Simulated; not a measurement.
Al₄Sb₃N as one 8-atom ordering (P-4m2) on the zincblende lattice, relaxed with r2SCAN. Space group P-4m2 (No. 115), tetragonal; a = 4.055 Å, c = 11.185 Å in the conventional setting, 22.99 Å³ an atom. Around N lie 4 Al at 2.13 Å; around Al lie 2 N at 2.13 Å and 2 Sb at 2.62 Å; around Sb lie 4 Al at 2.60–2.62 Å; around Al lie 4 Sb at 2.60–2.61 Å; around Sb lie 4 Al at 2.61 Å.

```xyz
8
Lattice="4.0549 0.0000 0.0000 0.0000 4.0549 0.0000 0.0000 0.0000 11.1850" Properties=species:S:1:pos:R:3 pbc="T T T"
N     0.0000    0.0000    0.0000
Al    0.0000    2.0274   10.5227
Sb    2.0274    2.0274    8.8600
Al    2.0274    0.0000    7.2348
Sb    0.0000    0.0000    5.5925
Al    0.0000    2.0274    3.9503
Sb    2.0274    2.0274    2.3250
Al    2.0274    0.0000    0.6623
```

The questions ask for values computed with an electronic-structure code on this geometry. Values at 0 K without nuclear motion; no magnetic order is allowed, and the phase may be a hypothetical one.

Given (6×6×2 mesh): r2SCAN gives an indirect gap of 0.17 eV, from Γ to X; the least direct gap is 0.45 eV at Γ.

(1) What does PBE give for the gap (6×6×2 mesh)?

(2) What does HSE06 give for the gap (4×4×2 mesh)?

(3) Roughly how does the cost of the PBE+SOC run (6×6×2) compare with r2SCAN's (6×6×2)?

Answers

(1) PBE gives no gap: the lowest nominally empty band dips 0.12 eV below the top of the last filled one (its bottom at X, the top at Γ), so the cell is a metal or semimetal at this level.

(2) HSE06 gives an indirect gap of 0.39 eV, from Γ to X; the least direct gap is 0.71 eV at Γ. The gap differs by +0.22 eV from r2SCAN's.

(3) About 4 times as much (3 core-minutes against 40 core-seconds, on 4 threads of AMD EPYC 7R43 64-Core Processor (Zen 3) (shared host)).

Only the levels marked +SOC include spin-orbit coupling.

The meshes of the hybrids are coarse, so their gaps aren't converged to the digits shown.
